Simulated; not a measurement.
**Structure search: one Hf2Hg3 candidate**

The calculation used DFT PBE, scalar-relativistic, plane waves, PAW. Cutoff 420 eV, Gaussian smearing, Γ-centred meshes. Cell and atoms relax first on a coarse mesh and then on a finer one. In between, the cell is made exact in the group found at 0.06 Å. In metals the finer mesh still leaves noise of several meV/atom or more. The steps can't lower the symmetry of their start. No spin polarisation.

A trial structure of Hf2Hg3 was built thus: random cell by space group and Wyckoff sites (I4/mmm, No. 139). Its size is a rough estimate.

Space group I4/mmm (No. 139). a = 5.978 Å, b = 5.978 Å, c = 8.039 Å, α = 90.00°, β = 90.00°, γ = 90.00°
```json
{"atom": "Hf", "site": "4c", "symmetry": "mmm.", "x": "0.0000", "y": "0.5000", "z": "0.0000"}
{"atom": "Hg", "site": "4e", "symmetry": "4mm", "x": "0.0000", "y": "0.0000", "z": "0.1664"}
{"atom": "Hg", "site": "2b", "symmetry": "4/mmm", "x": "0.0000", "y": "0.0000", "z": "0.5000"}
```

The zero of energy is the elements' standard structures at the same level; no fitted shifts are applied. The references include crystalline Hg.

Question: Where does the relaxation end?

Answer: The symmetry stays I4/mmm (No. 139). The volume per atom shrinks by 10.5 %, from 28.7 to 25.7 Å³. The shortest distance goes from 2.68 Å (Hg–Hg) to 2.70 Å (Hf–Hg). The ratio c/a of the conventional cell changes by a factor of 1.21. The energy falls by about 0.17 eV/atom (the start's value is from the coarse mesh). Conventional cell: a = 5.401 Å, c = 8.816 Å. Hf is surrounded by 2 Hg at 2.70 Å, 4 Hg at 3.13 Å and 4 Hf at 3.82 Å; Hg on a site of symmetry 4mm is surrounded by 1 Hg at 2.83 Å, 4 Hf at 3.13 Å and 1 Hg at 3.15 Å; Hg on a site of symmetry 4/mmm is surrounded by 4 Hf at 2.70 Å and 2 Hg at 2.83 Å.

```cif
data_structure
_symmetry_space_group_name_H-M 'I4/mmm'
_symmetry_Int_Tables_number 139
_cell_length_a 5.4013
_cell_length_b 5.4013
_cell_length_c 8.8155
_cell_angle_alpha 90.000
_cell_angle_beta 90.000
_cell_angle_gamma 90.000
_cell_volume 257.18
loop_
_atom_site_label
_atom_site_type_symbol
_atom_site_symmetry_multiplicity
_atom_site_Wyckoff_symbol
_atom_site_fract_x
_atom_site_fract_y
_atom_site_fract_z
_atom_site_occupancy
Hf1 Hf 4 c 0.00000 0.50000 0.00000 1
Hg1 Hg 4 e 0.00000 0.00000 0.17894 1
Hg2 Hg 2 b 0.50000 0.50000 0.00000 1
```

Question: How does it come out in energy, and is it a metal?

Answer: The energy over the elements is +0.61 eV/atom. The gap on the 10×10×10 mesh of the 5-atom cell is 0 eV (a metal).

The separate elements lie lower, so it is unstable against them.

The last run used Gaussian smearing of 0.10 eV. Spin–orbit coupling, which can matter for Hf and Hg, is left out. A structure relaxed within its symmetry needn't be a true minimum. In all, the 3 runs took 3.8 min on 1 thread of Intel(R) Xeon(R) CPU @ 2.80GHz (Skylake/Cascade Lake), with other jobs on the host.
